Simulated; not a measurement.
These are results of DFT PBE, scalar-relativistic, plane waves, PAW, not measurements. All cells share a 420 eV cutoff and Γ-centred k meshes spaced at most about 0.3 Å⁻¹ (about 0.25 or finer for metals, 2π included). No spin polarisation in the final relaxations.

These are static total energies at zero pressure.

Two relaxed structures of HfBF:

1.

```
CELL_PARAMETERS angstrom
3.78191 0.00000 0.00000
0.00000 3.78191 0.00000
0.00000 0.00000 6.12300
ATOMIC_POSITIONS crystal
Hf 0.00000 0.00000 0.75000
Hf 0.00000 0.00000 0.25000
B 0.50000 0.00000 0.50000
B 0.00000 0.50000 0.00000
F 0.50000 0.50000 0.00000
F 0.50000 0.50000 0.50000
```

2.

```
CELL_PARAMETERS angstrom
3.81804 0.00000 0.00000
-1.90902 3.30652 0.00000
0.00000 0.00000 3.55354
ATOMIC_POSITIONS crystal
Hf 0.00000 0.00000 0.50000
B 0.66667 0.33333 0.00000
F 0.66667 0.33333 0.50000
```

Question: Which form is favoured at zero pressure, and by what margin per atom?

Answer: Cell 1 is lower, by 0.67 eV/atom. Cell 1 has space group P4_2/mmc (No. 131), 14.6 Å³/atom and no gap on its mesh; cell 2 has space group P-6m2 (No. 187), 15.0 Å³/atom and no gap. The shortest distance is 1.89 Å (B–F) in cell 1 and 1.78 Å (B–F) in cell 2. In cell 1, Hf has 4 B at 2.43 Å, 2 Hf at 3.06 Å and 8 F at 3.08 Å; B is surrounded by 2 F at 1.89 Å and 4 Hf at 2.43 Å; around F lie 2 B at 1.89 Å. In cell 2, Hf has 3 F at 2.20 Å and 6 B at 2.83 Å; B is surrounded by 2 F at 1.78 Å and 6 Hf at 2.83 Å; around F lie 2 B at 1.78 Å and 3 Hf at 2.20 Å. Both come from invented guesses. A third cell relaxed alike, in P4/nmm, lies 0.81 eV/atom below the lower of the two.

Spin–orbit coupling, which can matter for Hf, is left out. Cells relaxed within their symmetry can be saddle points.

Timing: 3 of the runs behind this (PBE cell relaxation; inputs of 3 to 6 atoms) took 87 s to 3.1 min of wall time each, on one thread of Arm Neoverse V1. Launch command: `dft run input.yaml --threads 1 --pin off --max-ram 2560MiB --backend cpu --events-out ev --progress --plain --runs-dir out`. The hosts were shared, so the times are rough. The program was a development build.
